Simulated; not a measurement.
## Run, Li₂CaHfF₈

The input, for the program (plane waves, PAW):

```yaml
crystal:
  lattice:
    - [0.17146373, 5.23210431, -0.07420811]
    - [5.18502101, 0.17146373, 0.08543558]
    - [2.59019526, 2.77825993, -5.54344302]
  atoms:
    - { symbol: Li, position: [0.525657, 0.469245, 0.984649] }
    - { symbol: Ca, position: [0.005388, 0.025399, 0.992038] }
    - { symbol: F, position: [0.529245, 0.683195, 0.184529] }
    - { symbol: F, position: [0.273682, 0.76435, 0.830153] }
    - { symbol: F, position: [0.267194, 0.134061, 0.168327] }
    - { symbol: F, position: [0.899775, 0.434238, 0.819388] }
    - { symbol: F, position: [0.009262, 0.591155, 0.365085] }
    - { symbol: F, position: [0.393098, 0.366874, 0.657087] }
    - { symbol: F, position: [0.608343, 0.04263, 0.372] }
    - { symbol: F, position: [0.946042, 0.016099, 0.64715] }
    - { symbol: Hf, position: [0.269039, 0.776568, 0.49682] }
    - { symbol: Li, position: [0.753098, 0.241029, 0.511792] }
kpoints:
  mp_grid: { grid: [4, 4, 3], shift: [0.5, 0.0, 0.0] }
magnetization:
  spin_polarized: false
scf:
  occupations: { method: fermi_dirac, width: 0.0789 }
  lower_state_search: "off"
  max_iter: 200
hamiltonian:
  pseudopotentials: { kind: paw }
  xc: r2scan
basis:
  ecutwfc: 500
  fft_grid_basis: typed
output:
  forces: true
  stress: true
  eigenvalues: true
  bader: true
  populations: true
  elf: true
  write_potential: true
  volumetric_format: npy
  dos:
    e_range: [-12, 8]
    de: 0.05
    projected: { site_lists: { Ca: [Ca], F: [F], Hf: [Hf], Li: [Li] } }
checkpoint:
  read: saved_state
```

The saved state is an earlier solution for the same cell, perhaps on another mesh. 

Excerpt of what it printed:

```
SCF iter   1: F=-24464.6476 eV  Δρ=9.01e-4  dr2=5.05e-4  dr2_τ=5.05e-4
SCF iter   2: F=-24464.6478 eV  Δρ=4.68e-4  dr2=1.44e-4  dr2_τ=1.08e-4
SCF iter   3: F=-24464.6478 eV  Δρ=1.54e-4  dr2=3.11e-5  dr2_τ=5.28e-6
SCF iter   4: F=-24464.6478 eV  Δρ=4.46e-5  dr2=1.64e-6  dr2_τ=8.18e-7
SCF iter   5: F=-24464.6478 eV  Δρ=1.54e-5  dr2=2.16e-7  dr2_τ=6.19e-8
SCF iter   6: F=-24464.6478 eV  Δρ=6.99e-6  dr2=4.61e-8  dr2_τ=5.31e-9
Free energy (F): -24464.6478 eV
Harris-Foulkes:  -24464.6478 eV  (|F-HF|=2.78e-8)
Internal energy: -24464.6478 eV  (E = F + TS)
E sigma→0 (E₀):  -24464.6478 eV
Fermi energy:    5.9423 eV
--- Per-component energies (eV) ---
  E_band       = -984.4438
  E_kinetic    = 2398.4150
  E_local      = -13506.8087  (includes V_loc(G=0)·N_el)
  E_nonlocal   = -670.0881
  E_hartree    = 5680.8589
  E_xc         = -1074.7820
  E_vxc        = -1447.2253  (∫ρ·V_xc dr)
  E_paw        = -9479.6889  (= ΣΔE_a)
  E_vpaw       = 782.3852  (= ΣTr[D̂ρ^β])
  E_aug_tail   = 0.0081  (compensation charges beyond the density's cutoff)
  E_vtau       = 97.1549  (kinetic-family band-sum trace: ∫τ·v_τ [+ j·A + Jᵃ·Aᵃ] dr)
  E_ewald      = -7812.4120
  E_core_change = -0.1503  (= ΣΔE_core)
  E_smearing   =  0.0000  (= −TS)
--- Forces (eV/Å), atoms counted from 1 ---
  atom   1  Li     0.6279    -0.4595    -0.2520
  atom   2  Ca    -0.2746     0.1729    -0.7921
  atom   3  F      0.9046     0.9510    -0.6066
  atom   4  F     -1.0860     0.3046     1.1367
  atom   5  F     -0.3837     0.0917    -0.8427
  atom   6  F      1.0847    -0.4517     0.4007
  atom   7  F      1.2786     0.2164    -0.4509
  atom   8  F      0.7953     0.1491     0.8019
  atom   9  F     -0.0856     0.4692     0.3000
  atom  10  F     -1.3542     0.9387     0.2448
  atom  11  Hf    -2.2054    -2.1370    -0.3604
  atom  12  Li     0.6987    -0.2455     0.4205
--- Stress (GPa, compression-positive) ---
       -7.7702      -3.2350       0.2005
       -3.2350      -3.8584       2.8143
        0.2005       2.8143     -10.6202
  P = ⅓ Tr σ = -7.4163 GPa (-74.163 kbar)
--- Löwdin populations: 12 sites ---
  site symbol       q [e]
     0     Li      2.2148
     1     Ca      8.2155
     2      F      7.5898
     3      F      7.6245
     4      F      7.6411
     5      F      7.6670
     6      F      7.6397
     7      F      7.6033
     8      F      7.5093
     9      F      7.5935
    10     Hf     24.0800
    11     Li      2.2204
  spilling = 0.0041 (of n_electrons = 98.0000)
--- Bader charges: 12 sites ---
  site symbol  charge [e]  shift [e]
     0     Li      0.9251     0.0006
     1     Ca      1.7065     0.0003
     2      F     -0.8098     0.0006
     3      F     -0.8055     0.0003
     4      F     -0.8305     0.0003
     5      F     -0.8286     0.0003
     6      F     -0.8303     0.0003
     7      F     -0.8120     0.0006
     8      F     -0.7749     0.0015
     9      F     -0.8066     0.0009
    10     Hf      2.9468     0.0037
    11     Li      0.9198     0.0007
```

Total energies depend on the potentials used, so only differences within one code and one set of settings carry meaning.

Origin: a known structure type with other elements, at an estimated volume, so it need not be a known compound. Caveats: atoms or cell far from equilibrium.

The run behind this (12 atoms in its input) took 3 min of wall time on one thread (processor not recorded). The program was a development build.
